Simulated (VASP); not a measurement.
# WS2 in VASP: notebook, part 2 of 2

VASP 6.6.1. The steps go on from the part before.

**6. Single point, PBE**

Contents of INCAR:

```
SYSTEM = WS2
  PREC = Accurate
  ENCUT = 520
  EDIFF = 1E-6
  ISMEAR = -1
  SIGMA = 0.05
  LREAL = .False.
  LASPH = .True.
  NELM = 100
  ALGO = Fast
  ISIF = 2
  LWAVE = .False.
  LCHARG = .False.
  GGA = PE
  NBANDS = 64
```

Contents of KPOINTS:

```
regular mesh
0
Gamma
  2 2 1
  0 0 0
```

Contents of POSCAR:

```
WS2
1.0
    6.3600000000      0.0000000000      0.0000000000
   -3.1800000000      5.5079220000      0.0000000000
    0.0000000000      0.0000000000     14.1500000000
W S
4 8
Direct
   -0.0240182955      0.0692275599      0.1890388693
   -0.0018570247      0.5660029318      0.1760706714
    0.4236309490      0.0247461747      0.1933498233
    0.4780555591      0.5520230679      0.1946077739
    0.3315372473      0.2174141173      0.3127137809
    0.3237734441      0.2268550644      0.0885088339
    0.2795425132      0.7250284227      0.3076819788
    0.3142119606      0.6929836697      0.0742473498
    0.7784884922      0.2150901919      0.2981908127
    0.8200121737      0.2388922719      0.0708621908
    0.8209930359      0.7406967637      0.2982826855
    0.8866713647      0.7941288929      0.0677455830
```

Potentials or basis: VASP PAW PBE potentials, release 64 (W_sv, S).

Command:

```bash
> cat potpaw_PBE.64/W_sv/POTCAR potpaw_PBE.64/S/POTCAR > POTCAR
> mpirun -np 1 vasp_std > vasp.out
```

OUTCAR:

```text
SYSTEM = WS2
   PREC = Accurate
   ENCUT = 520
   EDIFF = 1E-6
   ISMEAR = -1
   LREAL = .False.
   LASPH = .True.
   NELM = 100
   ISIF = 2
   GGA = PE

 ion  position               nearest neighbor table
   1  0.976  0.069  0.189-  12 2.31  11 2.38   6 2.39   9 2.45  10 2.45   5 2.63   3 3.00   2 3.10
                             4 3.13   4 3.23   2 3.28   3 3.38
   2  0.998  0.566  0.176-   8 2.27  10 2.34   7 2.43  12 2.45  11 2.60   9 2.61   3 2.83   1 3.10
                             4 3.11   4 3.27   1 3.28
   3  0.424  0.025  0.193-   6 2.25   7 2.31   5 2.33   9 2.46   8 2.51  10 2.79   2 2.83   1 3.00
                             4 3.19   4 3.19   1 3.38
   4  0.478  0.552  0.195-   6 2.34   8 2.39  11 2.39   5 2.49   7 2.60  12 2.89   2 3.11   1 3.13
                             3 3.19   3 3.19   1 3.23   2 3.27
   5  0.332  0.217  0.313-   3 2.33   4 2.49   1 2.63
   6  0.324  0.227  0.089-   3 2.25   4 2.34   1 2.39  12 2.78
   7  0.280  0.725  0.308-   3 2.31   2 2.43   4 2.60
   8  0.314  0.693  0.074-   2 2.27   4 2.39   3 2.51
   9  0.778  0.215  0.298-   1 2.45   3 2.46   2 2.61
[... 461 lines left out ...]
     63       3.3001      0.00000
     64       3.8057      0.00000

------------------------ aborting loop because EDIFF is reached ----------------------------------------

  FORCE on cell =-STRESS in cart. coord.  units (eV):
  Direction    XX          YY          ZZ          XY          YZ          ZX
  --------------------------------------------------------------------------------------
  -------------------------------------------------------------------------------------
  Total        2.9477339      5.7325143     -3.7185730      0.6344228      2.2687976      5.0215923
  in kB        9.5279071     18.5291029    -12.0194766      2.0506334      7.3333938     16.2312023
  external PRESSURE =       5.3458445 kB  Pullay stress =       0.0000000 kB

 VOLUME and BASIS-vectors are now :
 -----------------------------------------------------------------------------
  energy-cutoff  :      520.00
  volume of cell :      495.68
      direct lattice vectors                 reciprocal lattice vectors
     6.360000000  0.000000000  0.000000000     0.157232704  0.090778337  0.000000000
    -3.180000000  5.507922000  0.000000000     0.000000000  0.181556674  0.000000000
     0.000000000  0.000000000 14.150000000     0.000000000  0.000000000  0.070671378

 POSITION                                       TOTAL-FORCE (eV/Angst)
 -----------------------------------------------------------------------------------
      5.98710      0.38130      2.67490         0.697867      1.105360      1.386932
      4.54830      3.11750      2.49140        -3.630782     -1.071480      3.485825
      2.61560      0.13630      2.73590         5.898443      2.213715     -0.697992
      1.28500      3.04050      2.75370         0.163991      1.268355      0.407210
      1.41720      1.19750      4.42490        -2.601691      0.773707     -0.783328
      1.33780      1.24950      1.25240        -1.356270      0.658339     -2.068997
     -0.52770      3.99340      4.35370         1.394644     -1.885337     -0.572219
     -0.20530      3.81690      1.05060         0.795237      1.415362     -0.332837
      4.26720      1.18470      4.21940         0.714196      0.511986     -1.083980
      4.45560      1.31580      1.00270        -0.837973     -1.384748      0.501735
      2.86610      4.07970      4.22070         0.284628     -0.738716     -0.615134
      3.11390      4.37400      0.95860        -1.522288     -2.866542      0.372784
 -----------------------------------------------------------------------------------
    total drift:                                0.000076      0.000122     -0.000255

  FREE ENERGIE OF THE ION-ELECTRON SYSTEM (eV)
  ---------------------------------------------------
  free  energy   TOTEN  =       -91.4412943350 eV

  energy  without entropy=      -91.4412703852  energy(sigma->0) =      -91.44128236
```

Wall time 5.1 min (1 thread of Intel Xeon Platinum 8175M at 2.50GHz (Skylake/Cascade Lake), shared host); peak memory 0.57 GiB.

Results:

| Quantity | Value |
| --- | --- |
| Free energy | -91.4413 eV |
| Largest force | 6.339 eV/Å |
| Band gap on the k mesh | 1.01 eV, direct |

Forces on the atoms (eV/Å):
```
W    0.698  1.105  1.387
W   -3.631 -1.071  3.486
W    5.898  2.214 -0.698
W    0.164  1.268  0.407
S   -2.602  0.774 -0.783
S   -1.356  0.658 -2.069
S    1.395 -1.885 -0.572
S    0.795  1.415 -0.333
S    0.714  0.512 -1.084
S   -0.838 -1.385  0.502
S    0.285 -0.739 -0.615
S   -1.522 -2.867  0.373
```

Levels at points of the mesh, in eV from the valence-band top:
```
           k point  band 49  band 50  band 51  band 52  band 53  band 54  band 55  band 56
(0.00, 0.00, 0.00)    -0.91    -0.77    -0.59    -0.36     1.57     1.88     1.95     2.35
(0.50, 0.00, 0.00)    -1.08    -0.98    -0.62     0.00     1.01     1.56     1.69     1.93
(0.00, 0.50, 0.00)    -1.14    -0.95    -0.81    -0.19     1.25     1.64     1.71     1.93
(0.50, 0.50, 0.00)    -1.22    -1.10    -0.54    -0.43     1.48     1.57     1.74     1.91
```

Caveat: the k mesh is coarse (spacing up to 0.57 Å⁻¹), so the values aren't converged; spin-orbit coupling is left out, which moves the levels of the heavy elements.

**7. Summary**

```tsv
task	cell	gap on the mesh (eV)	largest force (eV/Å)
single point	P-6m2, 41.31 Å³/atom	2.37	0.05
relaxation of the atoms	atoms relaxed	2.37	-
single point	P1, 41.31 Å³/atom	1.01	6.34
```

Alike in all rows: level PBE; potentials or basis VASP PAW PBE potentials, release 64 (W_sv, S); no spin polarisation; k mesh 2 × 2 × 1; cutoff (eV) 520; smearing fermi-dirac 0.05 eV; the mesh is coarse, so values aren't converged.

Caveats: all runs use coarse meshes; spin-orbit coupling is left out, which moves the levels of the heavy elements.

Absolute energies hang on the potentials; compare differences alone.
